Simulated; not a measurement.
Computed with an electronic-structure code, DFT PBE, scalar-relativistic, plane waves, PAW. Settings: cutoff 420 eV, Γ-centred meshes spaced at most about 0.3 Å⁻¹, and about 0.25 Å⁻¹ or finer for metals (2π included), Gaussian smearing. No spin polarisation in the final relaxations.

All energies are static (0 K, no zero-point motion).

Two relaxed structures of In2GaAs3:

A.

Space group P3m1 (No. 156). a = 4.273 Å, b = 4.273 Å, c = 10.492 Å, α = 90.00°, β = 90.00°, γ = 120.00°
| atom | site | symmetry | x | y | z |
| --- | --- | --- | --- | --- | --- |
| In | 1b | 3m. | 0.3333 | 0.6667 | 0.0053 |
| In | 1c | 3m. | 0.6667 | 0.3333 | 0.6603 |
| Ga | 1a | 3m. | 0.0000 | 0.0000 | 0.3327 |
| As | 1b | 3m. | 0.3333 | 0.6667 | 0.7512 |
| As | 1c | 3m. | 0.6667 | 0.3333 | 0.4049 |
| As | 1a | 3m. | 0.0000 | 0.0000 | 0.0956 |

B.

Space group P6_3mc (No. 186). a = 4.261 Å, b = 4.261 Å, c = 21.093 Å, α = 90.00°, β = 90.00°, γ = 120.00°
```
atom  site  symmetry       x       y       z
  In    2b       3m.  0.3333  0.6667  0.3308
  In    2b       3m.  0.3333  0.6667  0.0030
  Ga    2b       3m.  0.3333  0.6667  0.6668
  As    2b       3m.  0.3333  0.6667  0.1305
  As    2b       3m.  0.3333  0.6667  0.4575
  As    2b       3m.  0.3333  0.6667  0.7854
```

Task: Which would you expect to be lower, and how large is the difference?

Result: A is lower, by 10 meV/atom. A has In and Ga ordered on zinc blende sites, space group P3m1 (No. 156), 27.6 Å³/atom and no gap on its mesh; B has In and Ga ordered on wurtzite sites, space group P6_3mc (No. 186), 27.6 Å³/atom and no gap. In A, In on its first site has 4 As at 2.64–2.67 Å; around Ga lie 4 As at 2.49–2.58 Å; As on its first site is surrounded by 4 In at 2.64–2.67 Å; 3 more sites not described. In B, around In on its first site lie 4 As at 2.64–2.67 Å; Ga is surrounded by 4 As at 2.50–2.58 Å; As on its first site has 3 Ga at 2.58 Å and 1 In at 2.69 Å; 3 more sites not described. Both come from invented guesses.

The zero gap of P3m1, P6_3mc may come from the functional, which often closes small gaps. Cells relaxed within their symmetry can be saddle points.

Run times: of two of the runs behind this (PBE cell relaxation; inputs of 6 to 12 atoms), the shorter took 6.7 min of wall time and the longer 17 min, on one thread of AMD EPYC (Zen 3). Launch command: `dft run input.yaml --threads 1 --pin off --max-ram 2560MiB --backend cpu --events-out ev --progress --plain --runs-dir out`. The hosts were shared, so the times are rough. The program was a development build.
